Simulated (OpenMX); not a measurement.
# B (P4/mmm) in OpenMX: notebook

Runs on B. Level: PBE. Tasks: single point.

Program: OpenMX 3.8.5. These are calculated values, not measurements. Logs are shortened: lines on timing, memory, paths and dates and some standing lists are left out, and cuts for length are marked.

## (1) The structure

The structure is tetragonal, space group P4/mmm (No. 123). The conventional cell has a = 2.346 Å, b = 2.346 Å, c = 1.586 Å, α = 90.00°, β = 90.00°, γ = 90.00°. B (site symmetry 4/mmm) has 2 B at 1.59 Å as nearest neighbours.

The cell was built by a generator and needn't be a form met in nature.

## (2) Single point, PBE

B.dat

```
System.CurrrentDirectory             ./
System.Name                          B
DATA.PATH                            ./DFT_DATA13
level.of.stdout                      1
level.of.fileout                     0
Species.Number                       1
<Definition.of.Atomic.Species
  B   B7.0-s2p2d1            B_PBE13
Definition.of.Atomic.Species>

Atoms.Number                         1
Atoms.SpeciesAndCoordinates.Unit     FRAC
<Atoms.SpeciesAndCoordinates
    1  B     0.5000000000    0.5000000000    0.5000000000   1.500  1.500
Atoms.SpeciesAndCoordinates>

Atoms.UnitVectors.Unit               Ang
<Atoms.UnitVectors
     2.3461100000    0.0000000000    0.0000000000
     0.0000000000    2.3461100000    0.0000000000
     0.0000000000    0.0000000000    1.5857900000
Atoms.UnitVectors>

scf.XcType                           GGA-PBE
scf.SpinPolarization                 off
scf.ElectronicTemperature            580.226
scf.energycutoff                     300.0
scf.maxIter                          100
scf.EigenvalueSolver                 band
scf.Kgrid                            9 9 11
scf.Mixing.Type                      rmm-diisk
scf.Init.Mixing.Weight               0.05
scf.Min.Mixing.Weight                0.001
scf.Max.Mixing.Weight                0.3
scf.Mixing.History                   25
scf.Mixing.StartPulay                8
scf.criterion                        1.0e-8
scf.stress.tensor                    on
MD.Type                              nomd
```

Potentials or basis: OpenMX 2013 PBE set, B7.0-s2p2d1, grid cutoff 300 Ry.

The run is started by

```console
openmx B.dat -nt 1 > B.std
```

B.out:

```text
Required cutoff energy (Ryd) for 3D-grids = 300.0000
      Used cutoff energy (Ryd) for 3D-grids = 289.2197, 289.2197, 281.3524
  Num. of grids of a-, b-, and c-axes = 24, 24, 16

  Num.Grid1.    24
  Num.Grid2.    24
  Num.Grid3.    16

  Cell_Volume =     58.903204661708 (Bohr^3)
  GridVol     =      0.006391406756 (Bohr^3)
  Cell vectors (bohr) of the grid cell (gtv)
    gtv_a =  0.184729376628,  0.000000000000,  0.000000000000
    gtv_b =  0.000000000000,  0.184729376628,  0.000000000000
    gtv_c =  0.000000000000,  0.000000000000,  0.187294285964
    |gtv_a| =  0.184729376628
    |gtv_b| =  0.184729376628
    |gtv_c| =  0.187294285964

***********************************************************

***********************************************************
                  SCF history at MD= 1
***********************************************************

   SCF=   1  NormRD=  1.000000000000  Uele= -1.502636094282
   SCF=   2  NormRD=  0.755022185282  Uele= -1.497700694569
   SCF=   3  NormRD=  0.657793419837  Uele= -1.488092421432
   SCF=   4  NormRD=  0.438596920770  Uele= -1.466023534825
   SCF=   5  NormRD=  0.292266833731  Uele= -1.451114991695
   SCF=   6  NormRD=  0.194868169235  Uele= -1.441156431330
   SCF=   7  NormRD=  0.130095834720  Uele= -1.434545346551
   SCF=   8  NormRD=  0.087008254493  Uele= -1.430172271828
   SCF=   9  NormRD=  0.003162378301  Uele= -1.421632586214
   SCF=  10  NormRD=  0.000120958559  Uele= -1.421704429103
   SCF=  11  NormRD=  0.000015145025  Uele= -1.421692355446
   SCF=  12  NormRD=  0.000001222618  Uele= -1.421693407113
   SCF=  13  NormRD=  0.000000163203  Uele= -1.421693491328
   SCF=  14  NormRD=  0.000000020297  Uele= -1.421693502764
   SCF=  15  NormRD=  0.000000000343  Uele= -1.421693504375

***********************************************************
        Total energy (Hartree) at MD = 1
***********************************************************

  Uele.         -1.421693504375

  Ukin.          1.888096822654
  UH0.         -93.119404360490
  UH1.           0.017009459124
  Una.          -2.271485527851
  Unl.           0.251106505460
  Uxc0.         -0.576396552509
  Uxc1.         -0.576396552509
  Ucore.        91.510085620095
  Uhub.          0.000000000000
  Ucs.           0.000000000000
  Uzs.           0.000000000000
  Uzo.           0.000000000000
  Uef.           0.000000000000
  UvdW           0.000000000000
  Utot.         -2.877384586025

  Note:
[... 19 lines left out ...]
  (see also PRB 72, 045121(2005) for the energy contributions)

  Chemical potential (Hartree)      -0.255322704656

***********************************************************
           Eigenvalues (Hartree) of SCF KS-eq.
***********************************************************

   Chemical Potential (Hatree) =  -0.25532270465575
   Number of States            =   3.00000000000010
   Eigenvalues
              Up-spin           Down-spin

   kloop=0
   k1=  -0.44444 k2=  -0.44445 k3=  -0.45454

    1   -0.34070126836652  -0.34070126836652
    2   -0.03558566473778  -0.03558566473778
    3   -0.02116433653035  -0.02116433653035
    4    0.25895832779474   0.25895832779474
    5    0.38326154760502   0.38326154760502
    6    0.39482939387438   0.39482939387438
    7    0.57880226128261   0.57880226128261
    8    1.68996826149796   1.68996826149796
    9    1.74497001847175   1.74497001847175
   [... 4 higher levels ...]

   kloop=1
   k1=  -0.44444 k2=  -0.44445 k3=  -0.36363

    1   -0.35987177276911  -0.35987177276911
    2   -0.14123910215785  -0.14123910215785
    3   -0.13616224116452  -0.13616224116452
    4    0.30882925052614   0.30882925052614
    5    0.38948882024131   0.38948882024131
    6    0.58734303287161   0.58734303287161
    7    0.59260566935115   0.59260566935115
    8    1.52711487714367   1.52711487714367
    9    1.57054501342169   1.57054501342169
   [... 4 higher levels ...]

   [... 443 further k-points ...]

   kloop=445
   k1=   0.00000 k2=  -0.00000 k3=   0.00000

    1   -0.76431973733378  -0.76431973733378
    2   -0.08493228539307  -0.08493228539307
    3   -0.08493225775735  -0.08493225775735
    4    0.30132829352245   0.30132829352245
    5    0.45825655917345   0.45825655917345
    6    0.74196463366035   0.74196463366035
    7    1.18870373005577   1.18870373005577
    8    1.78157025523507   1.78157025523507
    9    1.78157033679162   1.78157033679162
   [... 4 higher levels ...]

***********************************************************
                   Mulliken populations
***********************************************************

  Total spin moment (muB)   0.000000000

                    Up spin      Down spin     Sum           Diff
      1    B      1.500000000  1.500000000   3.000000000   0.000000000

 Sum of MulP: up   =     1.50000 down          =     1.50000
              total=     3.00000 ideal(neutral)=     3.00000

  Decomposed Mulliken populations

    1    B          Up spin      Down spin     Sum           Diff
            multiple
  s           0    0.481686959  0.481686959   0.963373918   0.000000000
   sum over m      0.481686959  0.481686959   0.963373918   0.000000000
  s           1   -0.004634780 -0.004634780  -0.009269560   0.000000000
   sum over m     -0.004634780 -0.004634780  -0.009269560   0.000000000
   sum over m+mul  0.477052179  0.477052179   0.954104358   0.000000000
  px          0    0.287163554  0.287163554   0.574327107   0.000000000
  py          0    0.287166184  0.287166184   0.574332367   0.000000000
  pz          0    0.374274322  0.374274322   0.748548643   0.000000000
   sum over m      0.948604059  0.948604059   1.897208118   0.000000000
  px          1   -0.005665673 -0.005665673  -0.011331345   0.000000000
  py          1   -0.005665784 -0.005665784  -0.011331569   0.000000000
  pz          1    0.021569732  0.021569732   0.043139465   0.000000000
   sum over m      0.010238275  0.010238275   0.020476550   0.000000000
   sum over m+mul  0.958842334  0.958842334   1.917684668   0.000000000
  d3z^2-r^2   0    0.013212236  0.013212236   0.026424471   0.000000000
  dx^2-y^2    0    0.018548692  0.018548692   0.037097384   0.000000000
  dxy         0    0.003937167  0.003937167   0.007874335   0.000000000
  dxz         0    0.014203641  0.014203641   0.028407281   0.000000000
  dyz         0    0.014203752  0.014203752   0.028407503   0.000000000
   sum over m      0.064105487  0.064105487   0.128210974   0.000000000
   sum over m+mul  0.064105487  0.064105487   0.128210974   0.000000000

***********************************************************
       xyz-coordinates (Ang) and forces (Hartree/Bohr)
***********************************************************

<coordinates.forces
  1
    1     B     1.17305   1.17305   0.79290  -0.000000000000 -0.000000000000  0.000000000000
coordinates.forces>

***********************************************************
       Fractional coordinates of the final structure
***********************************************************

     1      B     0.50000000000000   0.50000000000000   0.50000000000000
```

Run time: 37 s. Hardware: 1 thread of Arm Neoverse V2, shared host; peak memory 0.35 GiB.

What came out:

```
Free energy            : -78.3007 eV
Pressure               : 1.8 GPa
Band gap on the k mesh : none (metal or under the smearing width)
```

Caveat: the k mesh is coarse (spacing up to 0.36 Å⁻¹), so the values aren't converged; the basis of atomic orbitals isn't converged, which shifts pressures, moduli and gaps.

## (3) Single point, PBE

This run uses another cell than the first one, of 9.08 Å³/atom, 1.040 times its volume.

B.dat: that of step 2 with these lines changed.

```diff
@@ -18,5 +18,5 @@
 <Atoms.UnitVectors
-     2.3461100000    0.0000000000    0.0000000000
-     0.0000000000    2.3461100000    0.0000000000
-     0.0000000000    0.0000000000    1.5857900000
+     2.3769834089    0.0000000000    0.0000000000
+     0.0000000000    2.3769834089    0.0000000000
+     0.0000000000    0.0000000000    1.6066580510
 Atoms.UnitVectors>
```

Potentials or basis: OpenMX 2013 PBE set, B7.0-s2p2d1, grid cutoff 300 Ry.

The run is started by

```console
openmx B.dat -nt 1 > B.std
```

B.out:

```text
Required cutoff energy (Ryd) for 3D-grids = 300.0000
      Used cutoff energy (Ryd) for 3D-grids = 305.7242, 305.7242, 274.0912
  Num. of grids of a-, b-, and c-axes = 25, 25, 16

  Num.Grid1.    25
  Num.Grid2.    25
  Num.Grid3.    16

  Cell_Volume =     61.259332848964 (Bohr^3)
  GridVol     =      0.006125933285 (Bohr^3)
  Cell vectors (bohr) of the grid cell (gtv)
    gtv_a =  0.179673892889,  0.000000000000,  0.000000000000
    gtv_b =  0.000000000000,  0.179673892889,  0.000000000000
    gtv_c =  0.000000000000,  0.000000000000,  0.189758967108
    |gtv_a| =  0.179673892889
    |gtv_b| =  0.179673892889
    |gtv_c| =  0.189758967108

***********************************************************

***********************************************************
                  SCF history at MD= 1
***********************************************************

   SCF=   1  NormRD=  1.000000000000  Uele= -1.471623176821
   SCF=   2  NormRD=  0.748426495692  Uele= -1.466843533047
   SCF=   3  NormRD=  0.654452919443  Uele= -1.457777211242
   SCF=   4  NormRD=  0.437002115086  Uele= -1.436401677055
   SCF=   5  NormRD=  0.291708269237  Uele= -1.421964042614
   SCF=   6  NormRD=  0.194873538101  Uele= -1.412321962739
   SCF=   7  NormRD=  0.130375370215  Uele= -1.405922672674
   SCF=   8  NormRD=  0.087393860820  Uele= -1.401691119569
   SCF=   9  NormRD=  0.003227321650  Uele= -1.393424274946
   SCF=  10  NormRD=  0.000127095015  Uele= -1.393511419805
   SCF=  11  NormRD=  0.000013696485  Uele= -1.393499445535
[... 107 lines left out ...]

  Total spin moment (muB)   0.000000000

                    Up spin      Down spin     Sum           Diff
      1    B      1.500000000  1.500000000   3.000000000   0.000000000

 Sum of MulP: up   =     1.50000 down          =     1.50000
              total=     3.00000 ideal(neutral)=     3.00000

  Decomposed Mulliken populations

    1    B          Up spin      Down spin     Sum           Diff
            multiple
  s           0    0.491344109  0.491344109   0.982688218   0.000000000
   sum over m      0.491344109  0.491344109   0.982688218   0.000000000
  s           1   -0.005427382 -0.005427382  -0.010854765   0.000000000
   sum over m     -0.005427382 -0.005427382  -0.010854765   0.000000000
   sum over m+mul  0.485916726  0.485916726   0.971833453   0.000000000
  px          0    0.284822949  0.284822949   0.569645898   0.000000000
  py          0    0.284825642  0.284825642   0.569651283   0.000000000
  pz          0    0.378593921  0.378593921   0.757187842   0.000000000
   sum over m      0.948242512  0.948242512   1.896485023   0.000000000
  px          1   -0.006292211 -0.006292211  -0.012584421   0.000000000
  py          1   -0.006292326 -0.006292326  -0.012584653   0.000000000
  pz          1    0.017675883  0.017675883   0.035351765   0.000000000
   sum over m      0.005091346  0.005091346   0.010182691   0.000000000
   sum over m+mul  0.953333857  0.953333857   1.906667714   0.000000000
  d3z^2-r^2   0    0.012899023  0.012899023   0.025798046   0.000000000
  dx^2-y^2    0    0.017385036  0.017385036   0.034770071   0.000000000
  dxy         0    0.003540660  0.003540660   0.007081319   0.000000000
  dxz         0    0.013462293  0.013462293   0.026924585   0.000000000
  dyz         0    0.013462406  0.013462406   0.026924811   0.000000000
   sum over m      0.060749416  0.060749416   0.121498833   0.000000000
   sum over m+mul  0.060749416  0.060749416   0.121498833   0.000000000

***********************************************************
       xyz-coordinates (Ang) and forces (Hartree/Bohr)
***********************************************************

<coordinates.forces
  1
    1     B     1.18849   1.18849   0.80333   0.000000000000  0.000000000000  0.000000000000
coordinates.forces>

***********************************************************
       Fractional coordinates of the final structure
***********************************************************

     1      B     0.50000000000000   0.50000000000000   0.50000000000000
```

B.std:

```text
*******************************************************
 Welcome to OpenMX   Ver. 3.8.5
 Copyright (C), 2002-2014, T. Ozaki
 OpenMX comes with ABSOLUTELY NO WARRANTY.
 This is free software, and you are welcome to
 redistribute it under the constitution of the GNU-GPL.
*******************************************************
[... 203 lines left out ...]
  Uzs   =       0.000000000000
  Uzo   =       0.000000000000
  Uef   =       0.000000000000
  UvdW  =       0.000000000000
  Utot  =      -2.877272569308

*******************************************************
             MD or geometry opt. at MD = 1
*******************************************************

outputting data on grids to files...

The calculation was normally finished.
```

It took 36 s on 1 thread of Arm Neoverse V2, shared host; peak memory 0.37 GiB.

What came out:

- Free energy: -78.2977 eV
- Pressure: -4.8 GPa
- Band gap on the k mesh: none (metal or under the smearing width)

Levels at points of the mesh, in eV from the Fermi level:
| k point | band 1 | band 2 | band 3 | band 4 | band 5 |
| --- | --- | --- | --- | --- | --- |
| (0.00, 0.00, 0.00) | -13.57 | 4.47 | 4.47 | 14.99 | 18.88 |

Caveat: the basis of atomic orbitals isn't converged, which shifts pressures, moduli and gaps.

## (4) Single point, PBE

This run uses another cell than the first one, of 9.43 Å³/atom, 1.080 times its volume.

B.dat: that of step 3 with these lines changed.

```diff
@@ -18,5 +18,5 @@
 <Atoms.UnitVectors
-     2.3769834089    0.0000000000    0.0000000000
-     0.0000000000    2.3769834089    0.0000000000
-     0.0000000000    0.0000000000    1.6066580510
+     2.4070750010    0.0000000000    0.0000000000
+     0.0000000000    2.4070750010    0.0000000000
+     0.0000000000    0.0000000000    1.6269976539
 Atoms.UnitVectors>
```

The run is started by

```console
openmx B.dat -nt 1 > B.std
```

Wall time 35 s (1 thread of Arm Neoverse V2, shared host); peak memory 0.34 GiB.

It converged, with:

* Free energy: -78.2812 eV
* Pressure: -10.3 GPa
* Band gap on the k mesh: none (metal or under the smearing width)

Levels at points of the mesh, in eV from the Fermi level:
```csv
k point,band 1,band 2,band 3,band 4,band 5,band 6
"(0.00, 0.00, 0.00)",-13.30,4.31,4.31,14.84,18.38,25.26
```

Caveat: the basis of atomic orbitals isn't converged, which shifts pressures, moduli and gaps.

## (5) Summary

```csv
cell,mesh quality,gap on the mesh (eV),pressure (GPa)
"P4/mmm, 8.73 Å³/atom",coarse,none,1.8
"P4/mmm, 9.08 Å³/atom",not flagged,none,-4.8
"P4/mmm, 9.43 Å³/atom",not flagged,none,-10.3
```

Alike in all rows: task single point; level PBE; potentials or basis OpenMX 2013 PBE set, B7.0-s2p2d1, grid cutoff 300 Ry; no spin polarisation; k mesh 9 × 9 × 11; smearing fermi-dirac 0.05 eV.

Caveats: some runs use coarse meshes; the basis of atomic orbitals isn't converged, which shifts pressures, moduli and gaps.

Total energies depend on the potentials used, so only differences within one code and one set of settings carry meaning.
